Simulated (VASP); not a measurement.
Input of a VASP 6.6.1 run:

The input INCAR:

```
SYSTEM = Pt2SeS
PREC     = Accurate       ! precision mode
ENCUT    = 520            ! plane-wave cutoff, eV
EDIFF    = 1E-6           ! SCF threshold, eV
ISMEAR   = 0              ! smearing method
SIGMA    = 0.1            ! smearing width, eV
LREAL    = .FALSE.        ! projectors in reciprocal space
LASPH    = .TRUE.         ! aspherical terms in the spheres
NELM     = 100            ! most SCF steps
ALGO     = Fast           ! electronic algorithm
ISIF     = 2              ! what is computed and relaxed
LWAVE    = .FALSE.        ! write WAVECAR
LCHARG   = .FALSE.        ! write CHGCAR
GGA      = PE             ! functional
NBANDS   = 24             ! bands
```

File KPOINTS:

```
Automatic mesh
0
G
  12 12 10
  0 0 0
```

The input POSCAR:

```
Pt2SeS
1.0
    4.5954913173      0.0000000000      0.0000000000
   -2.2977456586      3.9798122237      0.0000000000
    0.0000000000      0.0000000000      4.9352611809
Pt Se S
2 1 1
Direct
    0.3333333333      0.6666666667      0.0000000000
    0.6666666667      0.3333333333      0.0000000000
    0.0000000000      0.0000000000      0.0000000000
    0.0000000000      0.0000000000      0.5000000000
```

Potentials or basis: VASP PAW PBE potentials, release 64 (Pt, Se, S).

Command:

```console
$ cat potpaw_PBE.64/Pt/POTCAR potpaw_PBE.64/Se/POTCAR potpaw_PBE.64/S/POTCAR > POTCAR
$ mpirun -np 1 vasp_std > vasp.out
```

Q: What does it give for the band gap on the k mesh?

A: None (metal or under the smearing width).

Q: Estimate the pressure.

A: -0.1 GPa.

Stress tensor (GPa, compression positive):
```
-0.05  0.00  0.00
 0.00 -0.05  0.00
 0.00  0.00 -0.13
```

Spin-orbit coupling is left out, which matters for the levels of Pt.

The PBE single point behind this (4 atoms in its input) needed 2.3 min (wall time) on one MPI rank of AMD EPYC 9R45 (Zen 5). The host was shared with other jobs, which can slow a run.
